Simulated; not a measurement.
Method: DFT PBE, scalar-relativistic, plane waves, PAW. Settings: cutoff 420 eV, Γ-centred meshes spaced at most about 0.3 Å⁻¹, and about 0.25 Å⁻¹ or finer for metals (2π included), Gaussian smearing. No spin polarisation in the final relaxations.

Temperature and zero-point effects are left out. All come from trial cells, and lower structures may exist.

Question: These unrelaxed guesses for Yb₄Mg are each relaxed within their symmetry. Order them by the energy at which they end, lowest first.
A.

```
CELL_PARAMETERS angstrom
0.00000 3.86928 3.86928
3.86928 0.00000 3.86928
3.86928 3.86928 0.00000
ATOMIC_POSITIONS crystal
Yb 0.88979 0.88979 0.88979
Yb 0.88979 0.88979 0.33063
Yb 0.88979 0.33063 0.88979
Yb 0.33063 0.88979 0.88979
Mg 0.25000 0.25000 0.25000
```

B.

```
CELL_PARAMETERS angstrom
4.51667 0.00000 0.00000
-2.25834 3.91155 0.00000
0.00000 0.00000 6.36559
ATOMIC_POSITIONS crystal
Yb 0.33333 0.66667 0.00000
Yb 0.66667 0.33333 0.00000
Yb 0.33333 0.66667 0.50000
Yb 0.66667 0.33333 0.50000
Mg 0.00000 0.00000 0.50000
```

C.

```
CELL_PARAMETERS angstrom
4.89496 0.00000 0.00000
0.00000 4.89496 0.00000
0.00000 0.00000 4.89496
ATOMIC_POSITIONS crystal
Yb 0.00000 0.50000 0.50000
Yb 0.50000 0.00000 0.50000
Yb 0.50000 0.50000 0.00000
Yb 0.00000 0.00000 0.00000
Mg 0.50000 0.50000 0.50000
```

D.

```
CELL_PARAMETERS angstrom
-2.47420 2.47420 4.92413
2.47420 -2.47420 4.92413
2.47420 2.47420 -4.92413
ATOMIC_POSITIONS crystal
Yb 0.50000 0.00000 0.50000
Yb 0.00000 0.50000 0.50000
Yb 0.22770 0.22770 0.00000
Yb 0.77230 0.77230 0.00000
Mg 0.00000 0.00000 0.00000
```

Answer: D (ends in I4/mmm, 0 meV/atom), C (ends in Pm-3m, 94 meV/atom), B (ends in P6/mmm, 239 meV/atom), A (ends in F-43m, 271 meV/atom). Even the lowest end lies +0.30 eV/atom against the elements.

A magnetic state wasn't ruled out in cells without spin, among them Pm-3m. The 4f shell of Yb is treated without a Hubbard U. Trial moments died out on the coarse mesh in I4/mmm, P6/mmm and F-43m; another magnetic start might hold. Cells relaxed within their symmetry can be saddle points. Some structure types and database cells were kept out of the candidates from the start, so a known form may be missing.

Wall times with 5 atoms in the input, where recorded: PBE single point (6 runs), 8.7 to 54 s each; PBE cell relaxation (4 runs), 77 s to 5.9 min each. They ran on one thread of Arm Neoverse V2. Launch command: `dft run input.yaml --threads 1 --pin off --max-ram 2560MiB --backend cpu --events-out ev --progress --plain --runs-dir out`. Each time covers all that its run computed. The hosts were shared with other jobs. The program was a development build.
